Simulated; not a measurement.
Theory: DFT PBE, scalar-relativistic, plane waves, PAW. All cells share a 420 eV cutoff and Γ-centred k meshes spaced about 0.3 Å⁻¹ or finer (0.25 for metals, 2π included). No spin polarisation.

These are static total energies at zero pressure.

Compare these two cells of Si4S, each relaxed at this level.

A.

```cif
data_structure
_symmetry_space_group_name_H-M 'Pmma'
_symmetry_Int_Tables_number 51
_cell_length_a 3.6386
_cell_length_b 3.9088
_cell_length_c 16.1610
_cell_angle_alpha 90.000
_cell_angle_beta 90.000
_cell_angle_gamma 90.000
_cell_volume 229.85
loop_
_atom_site_label
_atom_site_type_symbol
_atom_site_symmetry_multiplicity
_atom_site_Wyckoff_symbol
_atom_site_fract_x
_atom_site_fract_y
_atom_site_fract_z
_atom_site_occupancy
Si1 Si 2 e 0.75000 0.00000 0.29882 1
Si2 Si 2 f 0.75000 0.50000 0.21674 1
Si3 Si 2 f 0.75000 0.50000 0.87256 1
Si4 Si 2 e 0.75000 0.00000 0.95545 1
S1 S 2 e 0.25000 0.00000 0.37905 1
```

B.

```cif
data_structure
_symmetry_space_group_name_H-M 'R-3m:H'
_symmetry_Int_Tables_number 166
_cell_length_a 3.9066
_cell_length_b 3.9066
_cell_length_c 24.3873
_cell_angle_alpha 90.000
_cell_angle_beta 90.000
_cell_angle_gamma 120.000
_cell_volume 322.33
loop_
_atom_site_label
_atom_site_type_symbol
_atom_site_symmetry_multiplicity
_atom_site_Wyckoff_symbol
_atom_site_fract_x
_atom_site_fract_y
_atom_site_fract_z
_atom_site_occupancy
Si1 Si 6 c 0.00000 0.00000 0.91282 1
Si2 Si 6 c 0.66667 0.33333 0.78475 1
S1 S 3 a 0.00000 0.00000 0.00000 1
```

Problem. Which is lower in energy, and by how much?

Solution. A is lower, by 159 meV/atom. A has space group Pmma (No. 51), 23.0 Å³/atom and a gap of 0.26 eV on its mesh; B has space group R-3m (No. 166), 21.5 Å³/atom and no gap. Counting Si atoms around S (those within 1.25 times the shortest such distance or 1.15 times the sum of covalent radii), A and B both have S 2. A and B both hold Si–Si nets. Both come from trial cells of a structure search.

Weakly bound directions are ill-defined at this level, which has no dispersion term (Pmma), and this can change margins and order among such cells. Kohn–Sham gaps at this level usually fall short of measured ones. The zero gap of R-3m may come from the functional, which often closes small gaps, or the cell may be a true semimetal. Small gaps are read on the mesh alone, and bands can cross between its points. With atoms moved at random, A came back. B had no clear such test and can be a saddle point.

Wall times, where recorded: PBE cell relaxation (2 runs, 5 to 10 atoms), 75 s to 6.6 min each on one thread; PBE phonon run, 36 min on 3 threads. They ran on Intel Xeon at 2.7 GHz. Launch command of the longest: `dft run input.yaml --threads 3 --pin off --max-ram 7680MiB --backend cpu --events-out ev --progress --plain --runs-dir out`. This isn't a like-for-like benchmark. The hosts were shared, and the program was a development build.
